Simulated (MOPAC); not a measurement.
# How the settings of MOPAC move a run on SrHfN$_{2}$

Simulated with MOPAC 23.2.5. This is a test of settings. The cell was built from a prototype and was relaxed with r2SCAN in plane waves (unnamed code). It may be hypothetical. All runs are without spin polarisation.

Space group P3m1 (No. 156), trigonal; a = 3.683 Å, c = 6.212 Å in the conventional setting, 18.24 Å³ an atom. Sr has 4 N at 2.37–2.74 Å; Hf has 4 N at 1.91–2.19 Å; N has 3 Hf at 2.19 Å and 1 Sr at 2.74 Å; N has 1 Hf at 1.91 Å and 3 Sr at 2.37 Å.

The base run uses PM7 on a cluster of 72 atoms.

```
PM7 1SCF GRADIENTS AUX(PRECISION=6) THREADS=1
crystal as a cluster of 3x3x2 conventional cells

Sr -0.000000 1 2.126176 1 12.347932 1
Hf 1.841322 1 1.063088 1 3.186848 1
N -0.000000 1 2.126176 1 2.666839 1
N 1.841322 1 1.063088 1 5.092536 1
Sr -0.000000 1 2.126176 1 6.136157 1
Hf 1.841322 1 1.063088 1 9.398622 1
N -0.000000 1 2.126176 1 8.878613 1
N 1.841322 1 1.063088 1 11.304310 1
Sr -1.841322 1 5.315440 1 12.347932 1
Hf -0.000000 1 4.252352 1 3.186848 1
N -1.841322 1 5.315440 1 2.666839 1
N -0.000000 1 4.252352 1 5.092536 1
Sr -1.841322 1 5.315440 1 6.136157 1
Hf -0.000000 1 4.252352 1 9.398622 1
N -1.841322 1 5.315440 1 8.878613 1
N -0.000000 1 4.252352 1 11.304310 1
Sr -3.682645 1 8.504704 1 12.347932 1
Hf -1.841322 1 7.441616 1 3.186848 1
N -3.682645 1 8.504704 1 2.666839 1
N -1.841322 1 7.441616 1 5.092536 1
Sr -3.682645 1 8.504704 1 6.136157 1
Hf -1.841322 1 7.441616 1 9.398622 1
[... 36 lines left out ...]
N 5.523967 1 5.315440 1 2.666839 1
N 7.365290 1 4.252352 1 5.092536 1
Sr 5.523967 1 5.315440 1 6.136157 1
Hf 7.365290 1 4.252352 1 9.398622 1
N 5.523967 1 5.315440 1 8.878613 1
N 7.365290 1 4.252352 1 11.304310 1
Sr 3.682645 1 8.504704 1 12.347932 1
Hf 5.523967 1 7.441616 1 3.186848 1
N 3.682645 1 8.504704 1 2.666839 1
N 5.523967 1 7.441616 1 5.092536 1
Sr 3.682645 1 8.504704 1 6.136157 1
Hf 5.523967 1 7.441616 1 9.398622 1
N 3.682645 1 8.504704 1 8.878613 1
N 5.523967 1 7.441616 1 11.304310 1
Tv 11.047935 1 0.000000 1 0.000000 1
Tv -5.523967 1 9.567792 1 0.000000 1
Tv 0.000000 1 0.000000 1 12.423549 1
```

Command: `mopac run.mop`. It took 16 s on 1 thread of Arm Neoverse V1, with other jobs on the host, peak memory 0.04 GiB.

It converged with a gap of 7.37 eV. MOPAC's gap is a Hartree-Fock orbital gap, usually far wider than a measured one, and its energy is the heat of formation.

Each further run moved one setting: method (Hamiltonian); cluster (size of the cluster in conventional cells). Changes are from the base run, which isn't itself converged in every setting; energies of another Hamiltonian, functional, basis or charge aren't compared.

```
                          setting  how it ended  gap change (eV)  energy change (meV/atom)  time (s)
                 method = PM6-ORG       refused                –                         –      0.05
                     method = PM3       refused                –                         –      0.05
                   method = MNDOD       refused                –                         –      0.05
                     method = AM1       refused                –                         –      0.05
   method = PM8 (poor on purpose)       refused                –                         –      0.05
cluster = 1x1x1 (poor on purpose)       refused                –                         –      0.05
```

With method = PM6-ORG nothing was computed: the Hamiltonian has no parameters for an element here. With method = PM3 nothing was computed: the Hamiltonian has no parameters for an element here. With method = MNDOD nothing was computed: the Hamiltonian has no parameters for an element here. With method = AM1 nothing was computed: the Hamiltonian has no parameters for an element here. With method = PM8 nothing was computed: the Hamiltonian has no parameters for an element here. With cluster = 1x1x1 nothing was computed: the program stopped at its input check.

The end of the log, shortened, for method = PM6-ORG:

```
    T3 =     0.0000000      0.0000000     12.4235490
          CARTESIAN COORDINATES
    NO.       ATOM           X           Y           Z
          DATA ARE NOT AVAILABLE FOR ELEMENT NO. 38
          DATA ARE NOT AVAILABLE FOR ELEMENT NO. 72
          Parameters for some elements are missing
           Empirical Formula: N36 Sr18 Hf18  =    72 atoms
 *     Error and normal termination messages reported in this calculation     *
 * Parameters for some elements are missing                                   *
 * JOB ENDED NORMALLY                                                         *
 TOTAL JOB TIME:             0.01 SECONDS
 == MOPAC DONE ==
```

Spin-orbit coupling is left out, which matters wherever the heavy atoms make up the band edges.
